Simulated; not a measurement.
Level of theory: DFT PBE, scalar-relativistic, plane waves, PAW. All cells share a 420 eV cutoff and Γ-centred k meshes spaced about 0.3 Å⁻¹ or finer (0.25 for metals, 2π included). No spin polarisation in the final relaxations.

Temperature and zero-point effects are left out. All come from trial cells, and lower structures may exist.

Question: Which of these relaxed structures of Hg2TeF2 is the lowest in energy?
1.

```
CELL_PARAMETERS angstrom
-2.20049 2.20049 7.17833
2.20049 -2.20049 7.17833
2.20049 2.20049 -7.17833
ATOMIC_POSITIONS crystal
Hg 0.23523 0.23523 0.00000
Hg 0.76477 0.76477 0.00000
Te 0.00000 0.00000 0.00000
F 0.50000 0.00000 0.50000
F 0.00000 0.50000 0.50000
```

2.

```
CELL_PARAMETERS angstrom
5.53497 0.00000 0.00000
-2.76749 4.79343 0.00000
0.00000 0.00000 7.96045
ATOMIC_POSITIONS crystal
Hg 0.33333 0.66667 0.00000
Hg 0.66667 0.33333 0.00000
Te 0.00000 0.00000 0.00000
F 0.00000 0.00000 0.74440
F 0.00000 0.00000 0.25560
```

3.

```
CELL_PARAMETERS angstrom
2.43380 1.40516 6.37344
-2.43380 1.40516 6.37344
0.00000 -2.81031 6.37344
ATOMIC_POSITIONS crystal
Hg 0.76779 0.76779 0.76779
Hg 0.22868 0.22868 0.22868
Te 0.08976 0.08976 0.08976
F 0.89188 0.89188 0.89188
F 0.33618 0.33618 0.33618
```

4.

```
CELL_PARAMETERS angstrom
5.23482 0.00000 0.00000
0.00000 5.23482 0.00000
0.00000 0.00000 9.92039
ATOMIC_POSITIONS crystal
Hg 0.00000 0.00000 0.21022
Hg 0.50000 0.50000 0.71022
Hg 0.50000 0.50000 0.28978
Hg 0.00000 0.00000 0.78978
Te 0.00000 0.00000 0.50000
Te 0.50000 0.50000 0.00000
F 0.78967 0.21033 0.00000
F 0.21033 0.78967 0.00000
F 0.28967 0.28967 0.50000
F 0.71033 0.71033 0.50000
```

Answer: 3. It has space group R3m (No. 160); the next, 4, with space group P4_2/mnm (No. 136), lies 95 meV/atom higher. The shortest distance is 2.06 Å (Hg–F) in the lowest and 2.14 Å (Te–F) in the next.

No dispersion correction is applied, so the spacing and binding between layers, chains or molecules are poorly described (R3m, P6/mmm), and this can change margins and order among such cells. Spin–orbit coupling, which can matter for Hg and Te, is left out. Cells relaxed within their symmetry can be saddle points. Some structure types and database cells were kept out of the candidates from the start, so a known form may be missing.

Cost: 8 of the runs behind this (PBE cell relaxation; inputs of 5 to 10 atoms) took 19 s to 13 min of wall time each (median 66 s), on one thread of Arm Neoverse V2. Launch command: `dft run input.yaml --threads 1 --pin off --max-ram 2560MiB --backend cpu --events-out ev --progress --plain --runs-dir out`. The hosts were shared, so the times are rough. The program was a development build.
